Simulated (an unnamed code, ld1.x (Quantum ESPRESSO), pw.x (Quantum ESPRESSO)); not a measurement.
Equation-of-state test of one ultrasoft potential (Ti)

ld1.x (Quantum ESPRESSO) 7.5 input, shortened:

```
&input
   title='Ti', zed=22., rel=1, dft='PW', iswitch=3,
   config='[Ar] 3d2 4s2 4p0'
 /
 &inputp
   pseudotype=3, tm=.true., lloc=-1, rcloc=2.10,
   nlcc=.true., rcore=2.05,
   which_augfun='PSQ', rmatch_augfun=1.80
 /
6
4S  1  0   2.00   0.00  2.40  3.10  0.0
4S  1  0   0.00  -0.05  2.40  3.10  0.0
3P  2  1   6.00   0.00  2.05  2.25  0.0
4P  3  1   0.00   0.00  2.05  2.25  0.0
3D  3  2   2.00   0.00  1.70  2.35  0.0
3D  3  2   0.00   1.80  1.70  2.35  0.0
 &test
   configts(1)='3p6 3d2 4s2 4p0'
 /
```

Crystal test: bcc Ti in pw.x 7.5, no spin, 15³ k-points, Fermi–Dirac smearing 0.01 Ry, cutoffs 40/320 Ry. The lattice is a test structure that the element need not adopt, and mesh and smearing are coarse.

pw.x input:

```
&control
  calculation='scf', prefix='x', pseudo_dir='./', outdir='./tmp', tstress=.true., disk_io='low'
/
&system
  ibrav=0, nat=1, ntyp=1, ecutwfc=40, ecutrho=320, nbnd=12,
  occupations='smearing', smearing='fd', degauss=0.01
/
&electrons
  conv_thr=1e-09, mixing_beta=0.4, electron_maxstep=70
/
ATOMIC_SPECIES
Ti 1.0 Ti.UPF
CELL_PARAMETERS angstrom
  -1.58475096 1.58475096 1.58475096
  1.58475096 -1.58475096 1.58475096
  1.58475096 1.58475096 -1.58475096
ATOMIC_POSITIONS crystal
Ti 0.0000 0.0000 0.0000
K_POINTS automatic
15 15 15 0 0 0
```

```bash
pw.x < Ti.scf.in > Ti.scf.out
```

Task: How does the run end?

Result: It converges; the pressure is 5.29 GPa against 0.34 GPa from all-electron LAPW. The largest radius (3.10 bohr) exceeds half the bond length (2.59 bohr), so the spheres overlap, which is one possible source of error among others. This is a poor potential for the solid. Atomic configuration tests: test run stopped at test 4 of 9 (negative rho), 1 before it not solved. The logarithmic derivative shows an extra or strongly shifted pseudo pole above the reference energy (s near 0.85 Ry). The log shows:

```
     scf convergence threshold =      1.0E-09
     Exchange-correlation= PW
     number of k points=   120  Fermi-Dirac smearing, width (Ry)=  0.0100
     iteration #  1     ecut=    40.00 Ry     beta= 0.40
     total energy              =     -77.27550330 Ry
     estimated scf accuracy    <       0.12851167 Ry
     iteration #  2     ecut=    40.00 Ry     beta= 0.40
     total energy              =     -77.30302861 Ry
     estimated scf accuracy    <       0.00844581 Ry
     iteration #  3     ecut=    40.00 Ry     beta= 0.40
     total energy              =     -77.30358210 Ry
     estimated scf accuracy    <       0.00181028 Ry
     iteration #  4     ecut=    40.00 Ry     beta= 0.40
     total energy              =     -77.30372979 Ry
     estimated scf accuracy    <       0.00014942 Ry
     iteration #  5     ecut=    40.00 Ry     beta= 0.40
     total energy              =     -77.30377982 Ry
     estimated scf accuracy    <       0.00001261 Ry
     iteration #  6     ecut=    40.00 Ry     beta= 0.40
     total energy              =     -77.30378086 Ry
     estimated scf accuracy    <       0.00000270 Ry
     iteration #  7     ecut=    40.00 Ry     beta= 0.40
     total energy              =     -77.30378130 Ry
     estimated scf accuracy    <       0.00000009 Ry
     iteration #  8     ecut=    40.00 Ry     beta= 0.40
     total energy              =     -77.30378138 Ry
     estimated scf accuracy    <       0.00000001 Ry
     iteration #  9     ecut=    40.00 Ry     beta= 0.40
     the Fermi energy is    12.9381 ev
!    total energy              =     -77.30378138 Ry
     estimated scf accuracy    <          2.5E-10 Ry
     smearing contrib. (-TS)   =      -0.00906573 Ry
     The total energy is F=E-TS. E is the sum of the following terms:
     one-electron contribution =     -19.66334760 Ry
     hartree contribution      =      14.38676966 Ry
     xc contribution           =     -11.25782094 Ry
     ewald contribution        =     -60.76031677 Ry
     convergence has been achieved in   9 iterations
          total   stress  (Ry/bohr**3)                   (kbar)     P=       52.89
```

Timing: one of the runs behind this took 1.1 s of wall time on one thread of Arm Neoverse V2. The host was shared with other jobs, which can slow a run.
